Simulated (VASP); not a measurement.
# Mg2ZnO3 (P-6m2) in VASP: notebook, part 2 of 3

VASP 6.6.1.

### 3 Relaxation of cell and atoms, PBE

This run uses another cell than the first one, of 11.74 Å³/atom, 0.878 times its volume.

INCAR reads:

```
SYSTEM = Mg2ZnO3
PREC     = Normal         ! precision mode
ENCUT    = 520            ! plane-wave cutoff, eV
EDIFF    = 1E-4           ! SCF threshold, eV
ISMEAR   = 0              ! smearing method
SIGMA    = 0.15           ! smearing width, eV
LREAL    = .False.        ! projectors in reciprocal space
LASPH    = .True.         ! aspherical terms in the spheres
NELM     = 60             ! most SCF steps
ALGO     = Fast           ! electronic algorithm
ISIF     = 3              ! what is computed and relaxed
LWAVE    = .False.        ! write WAVECAR
LCHARG   = .False.        ! write CHGCAR
GGA      = PE             ! functional
IBRION   = 2              ! ionic algorithm
NSW      = 24             ! ionic steps
EDIFFG   = -0.08          ! ionic threshold
```

KPOINTS reads:

```
regular mesh
0
Gamma
  4 4 2
  0 0 0
```

POSCAR reads:

```
Mg2ZnO3
1.0
    3.1792741400      0.0000000000      0.0000000000
    0.0000000000      3.1792741400      0.0000000000
    0.0000000000      0.0000000000      6.9677953600
Mg Zn O
2 1 3
Direct
    0.0000000000      0.5000000000      0.7340000300
    0.5000000000      0.0000000000      0.2659999700
    0.0000000000      0.0000000000      0.0000000000
    0.5000000000      0.5000000000      0.0000000000
    0.0000000000      0.5000000000      0.3820000000
    0.5000000000      0.0000000000      0.6180000000
```

Potentials or basis: VASP PAW PBE potentials, release 64 (Mg, Zn, O).

On the command line:

```
$ cat potpaw_PBE.64/Mg/POTCAR potpaw_PBE.64/Zn/POTCAR potpaw_PBE.64/O/POTCAR > POTCAR
$ mpirun -np 1 vasp_std > vasp.out
```

OUTCAR:

```text
SYSTEM = Mg2ZnO3
   PREC = Normal
   ENCUT = 520
   EDIFF = 1E-4
   ISMEAR = 0
   LREAL = .False.
   LASPH = .True.
   NELM = 60
   ISIF = 3
   GGA = PE
   IBRION = 2
   NSW = 24
   EDIFFG = -0.08

 ion  position               nearest neighbor table
   1  0.000  0.500  0.734-   6 2.39   6 2.39   6 2.39   6 2.39   4 2.44   4 2.44   3 2.44   3 2.44
                             5 2.45
   2  0.500  0.000  0.266-   5 2.39   5 2.39   5 2.39   5 2.39   4 2.44   3 2.44   3 2.44   4 2.44
                             6 2.45
   3  0.000  0.000  0.000-   4 2.25   4 2.25   4 2.25   4 2.25   2 2.44   2 2.44   1 2.44   1 2.44

   4  0.500  0.500  0.000-   3 2.25   3 2.25   3 2.25   3 2.25   2 2.44   1 2.44   1 2.44   2 2.44

   5  0.000  0.500  0.382-   2 2.39   2 2.39   2 2.39   2 2.39   1 2.45
   6  0.500  0.000  0.618-   1 2.39   1 2.39   1 2.39   1 2.39   2 2.45

  LATTYP: Found a simple tetragonal cell.
 ALAT       =     3.1792741400
 C/A-ratio  =     2.1916308733

  Lattice vectors:

[... 344 lines left out ...]
 fundamental gap:      0.5915042858
 Fermi energy:         2.8267031699

 k-point     1 :       0.0000    0.0000    0.0000
  band No.  band energies     occupation
      1     -15.7694      2.00000
      2     -15.0657      2.00000
      3     -14.2967      2.00000
      4      -3.5564      2.00000
      5      -3.3878      2.00000
      6      -3.1391      2.00000
[... 316 lines left out ...]
--------------------------------------- Ionic step       12  -------------------------------------------

 number of electron      34.0000051 magnetization

 Free energy of the ion-electron system (eV)
  ---------------------------------------------------
  ext. energy  EPLUGINS =         0.00000000
  ---------------------------------------------------
  free energy    TOTEN  =       -31.01106228 eV

  energy without entropy =      -31.01077311  energy(sigma->0) =      -31.01091769

 E-fermi :   2.7280     XC(G=0): -10.4276

 val. band max:        2.4197559853   @ k =   0.5000   0.0000   0.5000
 cond. band min:       2.9869961427   @ k =   0.0000   0.0000   0.0000
 fundamental gap:      0.5672401574
 Fermi energy:         2.7280284151

 k-point     1 :       0.0000    0.0000    0.0000
  band No.  band energies     occupation
      1     -15.7747      2.00000
      2     -15.1294      2.00000
      3     -14.3587      2.00000
      4      -3.6125      2.00000
      5      -3.4468      2.00000
      6      -3.2073      2.00000
[... 310 lines left out ...]
  FREE ENERGIE OF THE ION-ELECTRON SYSTEM (eV)
  ---------------------------------------------------
  free  energy   TOTEN  =       -31.0110622775 eV

  energy  without entropy=      -31.0107731095  energy(sigma->0) =      -31.01091769

 reached required accuracy - stopping structural energy minimisation
```

OSZICAR:

```text
N       E                     dE             d eps       ncg     rms          rms(c)
DAV:   1     0.275846481230E+03    0.27585E+03   -0.17071E+04   504   0.179E+03
DAV:   2     0.146750563554E+01   -0.27438E+03   -0.25950E+03   597   0.398E+02
DAV:   3    -0.309401034720E+02   -0.32408E+02   -0.31806E+02   607   0.136E+02
[... 105 lines left out ...]
RMM:   3    -0.310121775553E+02    0.63061E-03   -0.19610E-02   504   0.103E+00    0.199E-01
RMM:   4    -0.310113641598E+02    0.81340E-03   -0.19529E-03   501   0.433E-01    0.147E-01
RMM:   5    -0.310111841961E+02    0.17996E-03   -0.15699E-03   467   0.316E-01    0.698E-02
RMM:   6    -0.310110597972E+02    0.12440E-03   -0.27916E-04   366   0.120E-01    0.299E-02
RMM:   7    -0.310110622775E+02   -0.24803E-05   -0.15605E-04   290   0.103E-01
  12 F= -.31011062E+02 E0= -.31010918E+02  d E =-.109496E-02
```

Run time: 93 s. Hardware: 1 thread of Intel Xeon Platinum 8259CL at 2.50GHz (Skylake/Cascade Lake), shared host; peak memory 0.15 GiB.

Results:

```yaml
Free_energy: -31.0111 eV
Relaxed_volume: 11.35 Å³/atom
Relaxed_cell: a = 2.894 Å, b = 2.894 Å, c = 8.130 Å, α = 90.00°, β = 90.00°, γ = 90.00°
Space_group_after_relaxing_to_0.05_Å: P-4m2 (No. 115)
Energy_gained_by_relaxing: 1008.0 meV/atom
Ionic_steps: 12
Pressure_after_relaxing: -0.2 GPa
Largest_force_after_relaxing: 0.044 eV/Å
Band_gap_on_the_k_mesh: 0.57 eV, indirect (least direct gap 1.50 eV)
```

Forces in eV/Å, atoms in the order of the input:
```
Mg   0.000  0.000  0.042
Mg   0.000  0.000 -0.042
Zn   0.000  0.000  0.000
O    0.000  0.000  0.000
O    0.000  0.000 -0.044
O    0.000  0.000  0.044
```

Stress tensor (GPa, compression positive):
```
-0.79  0.00  0.00
 0.00 -0.79  0.00
 0.00  0.00  1.00
```

Step by step:
| step | energy change (eV) | largest force (eV/Å) | pressure (GPa) | volume (Å³) |
| --- | --- | --- | --- | --- |
| 1 | 0.0000 | 5.4666 | -7.94 | 70.43 |
| 2 | -3.6655 | 3.7712 | -7.14 | 64.64 |
| 3 | -5.3967 | 0.9039 | 5.36 | 58.60 |
| 4 | -5.3979 | 0.7840 | 5.13 | 58.83 |
| 5 | -5.7383 | 0.7325 | 2.33 | 61.56 |
| 6 | -5.9426 | 0.8164 | 1.03 | 65.12 |
| 7 | -5.9638 | 0.8847 | 0.18 | 66.61 |
| 8 | -6.0387 | 0.2581 | 0.06 | 67.49 |
| 9 | -6.0387 | 0.2502 | -0.17 | 67.48 |
| 10 | -6.0458 | 0.1272 | 0.43 | 67.39 |
| 11 | -6.0467 | 0.0492 | 1.16 | 67.34 |
| 12 | -6.0478 | 0.0443 | -0.19 | 68.11 |

Final structure:
```
CELL_PARAMETERS angstrom
2.89429 0.00000 0.00000
0.00000 2.89429 0.00000
0.00000 0.00000 8.13048
ATOMIC_POSITIONS crystal
Mg 0.00000 0.50000 0.62993
Mg 0.50000 0.00000 0.37007
Zn 0.00000 0.00000 0.00000
O 0.50000 0.50000 0.00000
O 0.00000 0.50000 0.36558
O 0.50000 0.00000 0.63442
```

Caveat: the k mesh is coarse (spacing up to 0.49 Å⁻¹), so the values aren't converged; the relaxation stopped at a loose force limit of 0.08 eV/Å, so its end isn't a converged minimum.

### 4 Relaxation of cell and atoms, PBE

This run uses another cell than the first one, of 12.17 Å³/atom, 0.910 times its volume.

INCAR is that of step 3.

KPOINTS reads:

```
regular mesh
0
Gamma
  4 4 4
  0 0 0
```

POSCAR reads:

```
Mg2ZnO3
1.0
   -2.3044050000      2.3044050000      3.4370020700
    2.3044050000     -2.3044050000      3.4370020700
    2.3044050000      2.3044050000     -3.4370020700
Mg Zn O
2 1 3
Direct
    0.2739958500      0.2739958500      0.0000000000
    0.7260041500      0.7260041500      0.0000000000
    0.0000000000      0.0000000000      0.0000000000
    0.5000000000      0.5000000000      0.0000000000
    0.5000000000      0.0000000000      0.5000000000
    0.0000000000      0.5000000000      0.5000000000
```

On the command line:

```
$ cat potpaw_PBE.64/Mg/POTCAR potpaw_PBE.64/Zn/POTCAR potpaw_PBE.64/O/POTCAR > POTCAR
$ mpirun -np 1 vasp_std > vasp.out
```

It took 2.5 min on 1 thread of Intel Xeon Platinum 8259CL at 2.50GHz (Skylake/Cascade Lake), shared host; peak memory 0.17 GiB.

The run converged. Its results:

- Free energy: -20.0347 eV
- Relaxed volume: 13.65 Å³/atom
- Relaxed cell: a = 5.473 Å, b = 5.473 Å, c = 5.473 Å, α = 134.58°, β = 134.58°, γ = 66.18°
- Space group after relaxing (to 0.05 Å): I4/mmm (No. 139)
- Energy gained by relaxing: 1048.7 meV/atom
- Ionic steps: 15
- Pressure after relaxing: 0.1 GPa
- Largest force after relaxing: 0.005 eV/Å
- Band gap on the k mesh: none (metal or under the smearing width)

Forces in eV/Å, atoms in the order of the input:
```
Mg   0.000  0.000  0.005
Mg   0.000  0.000 -0.005
Zn   0.000  0.000  0.000
O    0.000  0.000  0.000
O    0.000  0.000  0.000
O    0.000  0.000  0.000
```

Stress tensor (GPa, compression positive):
```
-0.08  0.00  0.00
 0.00 -0.08  0.00
 0.00  0.00  0.43
```

Step by step:
```csv
step,energy change (eV),largest force (eV/Å),pressure (GPa),volume (Å³)
1,0.0000,1.1558,43.53,73.01
2,-2.3000,2.5277,-23.55,107.87
3,-4.9933,3.7618,-4.84,90.13
4,-4.9991,3.7732,-3.88,89.69
5,-5.9605,1.3835,-3.75,87.82
6,-6.1664,0.4963,-1.09,86.39
7,-6.2550,0.1254,-2.58,84.85
8,-6.2606,0.5830,-3.12,83.19
9,-6.2687,0.4123,-2.85,83.93
10,-6.2713,0.0945,2.81,79.39
11,-6.2908,0.1745,0.36,81.56
12,-6.2906,0.1841,-0.42,81.78
13,-6.2907,0.1728,-0.11,81.66
14,-6.2907,0.1670,-0.09,81.62
15,-6.2920,0.0046,0.09,81.88
```

Final structure:
```
CELL_PARAMETERS angstrom
-2.11289 2.11289 4.58548
2.11289 -2.11289 4.58548
2.11289 2.11289 -4.58548
ATOMIC_POSITIONS crystal
Mg 0.30230 0.30230 0.00000
Mg 0.69770 0.69770 0.00000
Zn 0.00000 0.00000 0.00000
O 0.50000 0.50000 0.00000
O 0.50000 0.00000 0.50000
O 0.00000 0.50000 0.50000
```

Levels at points of the mesh, in eV from the Fermi level:
```csv
k point,band 14,band 15,band 16,band 17,band 18,band 19,band 20,band 21
"(0.00, 0.00, 0.00)",-3.44,-2.65,-2.54,1.13,1.13,2.42,2.91,3.25
"(0.50, 0.00, 0.00)",-2.46,-2.43,-2.28,-0.43,-0.10,1.17,3.87,3.91
"(0.50, 0.50, 0.00)",-2.71,-2.27,-2.08,-1.08,-0.41,0.63,1.12,2.22
"(0.50, 0.50, 0.50)",-3.03,-2.40,-0.54,-0.31,1.13,1.13,3.98,3.98
```

Caveat: the k mesh is coarse (spacing up to 0.48 Å⁻¹), so the values aren't converged; the relaxation stopped at a loose force limit of 0.08 eV/Å, so its end isn't a converged minimum.

### 5 Relaxation of cell and atoms, PBE

This run uses another cell than the first one, of 14.15 Å³/atom, 1.058 times its volume.

INCAR is that of step 4.

KPOINTS reads:

```
regular mesh
0
Gamma
  4 4 3
  0 0 0
```

POSCAR reads:

```
Mg2ZnO3
1.0
    3.7622514300      0.0000000000      0.0000000000
    0.0000000000      3.7622514300      0.0000000000
    0.0000000000      0.0000000000      5.9980802400
Mg Zn O
2 1 3
Direct
    0.0000000000      0.0000000000      0.7907229300
    0.0000000000      0.0000000000      0.2092770700
    0.5000000000      0.5000000000      0.5000000000
    0.0000000000      0.5000000000      0.5000000000
    0.5000000000      0.0000000000      0.5000000000
    0.0000000000      0.0000000000      0.5000000000
```

On the command line:

```
$ cat potpaw_PBE.64/Mg/POTCAR potpaw_PBE.64/Zn/POTCAR potpaw_PBE.64/O/POTCAR > POTCAR
$ mpirun -np 1 vasp_std > vasp.out
```

Wall time 79 s (1 thread of Intel Xeon Platinum 8259CL at 2.50GHz (Skylake/Cascade Lake), shared host); peak memory 0.17 GiB.

Results (log left out):

- Free energy: -21.0409 eV
- Relaxed volume: 18.75 Å³/atom
- Relaxed cell: a = 4.164 Å, b = 4.164 Å, c = 6.488 Å, α = 90.00°, β = 90.00°, γ = 90.00°
- Space group after relaxing (to 0.05 Å): P4/mmm (No. 123)
- Energy gained by relaxing: 347.4 meV/atom
- Ionic steps: 9
- Pressure after relaxing: 0.3 GPa
- Largest force after relaxing: 0.043 eV/Å
- Band gap on the k mesh: none (metal or under the smearing width)

Forces on the atoms (eV/Å):
```
Mg   0.000  0.000  0.043
Mg   0.000  0.000 -0.043
Zn   0.000  0.000  0.000
O    0.000  0.000  0.000
O    0.000  0.000  0.000
O    0.000  0.000  0.000
```

Stress tensor (GPa, compression positive):
```
0.36 0.00 0.00
0.00 0.36 0.00
0.00 0.00 0.11
```

The path:
```tsv
step	energy change (eV)	largest force (eV/Å)	pressure (GPa)	volume (Å³)
1	0.0000	2.0257	31.03	84.90
2	-1.2616	2.9598	-7.73	123.22
3	-1.8167	1.8568	1.37	106.52
4	-2.0620	0.5857	0.57	110.81
5	-2.0800	0.0292	0.06	112.32
6	-2.0800	0.0851	0.35	112.18
7	-2.0844	0.1156	-0.19	112.90
8	-2.0845	0.1125	-0.40	112.94
9	-2.0846	0.0427	0.28	112.49
```

Final structure:
```
CELL_PARAMETERS angstrom
4.16389 0.00000 0.00000
0.00000 4.16389 0.00000
0.00000 0.00000 6.48801
ATOMIC_POSITIONS crystal
Mg 0.00000 0.00000 0.78330
Mg 0.00000 0.00000 0.21670
Zn 0.50000 0.50000 0.50000
O 0.00000 0.50000 0.50000
O 0.50000 0.00000 0.50000
O 0.00000 0.00000 0.50000
```

Levels at points of the mesh, in eV from the Fermi level:
```tsv
k point	band 15	band 16	band 17	band 18	band 19	band 20
(0.00, 0.00, 0.00)	-2.82	-2.66	0.74	1.25	1.25	2.00
(0.50, 0.00, 0.00)	-2.41	-2.40	-1.77	0.02	1.28	2.71
(0.50, 0.50, 0.00)	-2.36	-2.25	-1.14	-0.52	1.23	1.23
```

Caveat: the k mesh is coarse (spacing up to 0.42 Å⁻¹), so the values aren't converged; the volume moved by over 15 % at a fixed basis, so the end points are rough; the relaxation stopped at a loose force limit of 0.08 eV/Å, so its end isn't a converged minimum.

[end of part 2 of 3]
